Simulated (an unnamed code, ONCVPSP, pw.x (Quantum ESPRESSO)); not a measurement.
**Equation-of-state test of one ONCV potential (C)**

* Element: C (Z = 6)
* Generator: ONCVPSP 4.0.1
* Type: optimised norm-conserving Vanderbilt (ONCV)
* Functional: LDA (Perdew-Wang 92)
* Relativity: scalar-relativistic
* Frozen core: [He]
* Valence charge: 4
* Reference configuration: 2s2 2p1 (charge +1)
* Partial waves: 2s: rc 1.05 bohr, ncon 4, nbas 8, qcut 7.2 1/bohr, 2 projectors, debl 3 Ha; 2p: rc 2.05 bohr, ncon 3, nbas 7, qcut 7.4 1/bohr, 2 projectors, debl 3.4 Ha; d scattering state at 0.21 Ha: rc 2.05 bohr, ncon 3, nbas 6, qcut 4.4 1/bohr, 1 projector
* Local potential: polynomial inside 0.80 bohr (lpopt 5, dvloc0 0 Ha)
* Core correction: none

Atomic tests: cutoffs needed: 21 Ha and 27 Ha (the cutoffs (Ha) at which the residual kinetic energy of the hardest occupied pseudo-wave falls to 1 and 0.1 mHa per electron); ghost test: no bound ghost flagged; no localised positive-energy state flagged; largest excitation error: +441 meV (all-electron minus pseudo) for 2s1 2p0, out of 4 test configurations.

Crystal test: bcc C in pw.x 7.5, no spin, 18³ k-points, Fermi–Dirac smearing 0.01 Ry, cutoffs 65/260 Ry. The reference is all-electron LAPW (unnamed code) with the same functional, mesh and smearing; V0 and B0 come from Birch–Murnaghan fits to the pressures at five volumes. Errors are pseudo minus all-electron; Δ is the rms difference of the E(V) curves that follow from these fits, minima aligned, over ±6 % about the mean V0. Mesh and smearing are coarse, so the numbers serve the comparison and aren't converged zero-temperature values; the lattice is a test structure that the element need not adopt.

| V (Å³/atom) | P all-electron (GPa) | P pseudo (GPa) |
| --- | --- | --- |
| 5.884 | 18.18 | 12.09 |
| 6.039 | 10.98 | 5.47 |
| 6.194 | 4.60 | -0.39 |
| 6.349 | -1.05 | -5.59 |
| 6.504 | -6.05 | -10.18 |

All-electron: a0 = 2.329 Å (V0 = 6.32 Å³/atom), B0 = 221.9 GPa.

Pseudopotential: mean pressure error (GPa): -5.05; a0 (Å): 2.312; a0 error (%): -0.72; B0 error (%): +0.0; Δ (meV/atom): 6.6. The largest radius (2.05 bohr) exceeds half the bond length (1.89 bohr), so the spheres overlap, which is one possible source of error among others. This is a poor potential for the solid.

Task: At the middle volume, how do free energy and pressure move when the wave cutoff is lowered (ecutrho kept at four times it)?

Result:

```tsv
cutoff (Ry)	shift of F (meV/atom)	shift of P (GPa)
29	+363.1	-31.59
39	+65.6	-8.42
52	+3.5	-0.84
```

The run at the middle volume (195 k-points, 6 iterations) took about 2.7 s on one core of a shared host (AMD EPYC 9R45 96-Core Processor, 96 threads, 376 GiB, load 14).
